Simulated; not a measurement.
Method: DFT PBE, scalar-relativistic, plane waves, PAW. Settings: cutoff 420 eV, Γ-centred meshes spaced at most about 0.3 Å⁻¹, and about 0.25 Å⁻¹ or finer for metals (2π included), Gaussian smearing. Spin is collinear in cells that carry moments; the others ran without spin or lost their moments.

All energies are static (0 K, no zero-point motion).

Two relaxed structures of ZrMoS₃:

A. (no moments)

```yaml
crystal:
  lattice:
    - [4.62692, 0.00000, 0.00000]
    - [0.00000, 4.62692, 0.00000]
    - [0.00000, 0.00000, 4.62692]
  atoms:
    - { symbol: Zr, position: [0.00000, 0.00000, 0.00000] }
    - { symbol: Mo, position: [0.50000, 0.50000, 0.50000] }
    - { symbol: S, position: [0.50000, 0.50000, 0.00000] }
    - { symbol: S, position: [0.00000, 0.50000, 0.50000] }
    - { symbol: S, position: [0.50000, 0.00000, 0.50000] }
```

B. (parallel moments up to 3.9 μB, small opposite ones on other atoms)

```yaml
crystal:
  lattice:
    - [4.94415, 0.00000, 0.00000]
    - [0.00000, 4.94415, 0.00000]
    - [0.00000, 0.00000, 4.94415]
  atoms:
    - { symbol: Zr, position: [0.50000, 0.50000, 0.50000] }
    - { symbol: Mo, position: [0.00000, 0.00000, 0.00000] }
    - { symbol: S, position: [0.00000, 0.50000, 0.50000] }
    - { symbol: S, position: [0.50000, 0.00000, 0.50000] }
    - { symbol: S, position: [0.50000, 0.50000, 0.00000] }
```

Question: Which placement of the atoms is lower in energy, and by how much?

Answer: A is lower, by 117 meV/atom. The two share one framework of sites and differ in which element sits where. A has the cubic perovskite type, space group Pm-3m (No. 221), 19.8 Å³/atom and no gap on its mesh; B has the cubic perovskite type, space group Pm-3m (No. 221), 24.2 Å³/atom and no gap. Counting S atoms around Mo and Zr (those within 1.25 times the shortest such distance or 1.15 times the sum of covalent radii, 1.27 where that leaves under three; the shortest distance is added where it exceeds 1.18 times the sum of covalent radii), A has Zr 12, Mo 6 and B has Zr 6, Mo 12 from 3.5 Å. Their magnetic states differ too. The denser one is the lower, and pressure would at first widen the difference. Both come from invented guesses. The lowest form computed isn't among them: it has space group Cmmm (No. 65), 19.4 Å³/atom and lies 50 meV/atom below the best shown.

The magnetic state reached may not be the lowest. Cells relaxed within their symmetry can be saddle points.
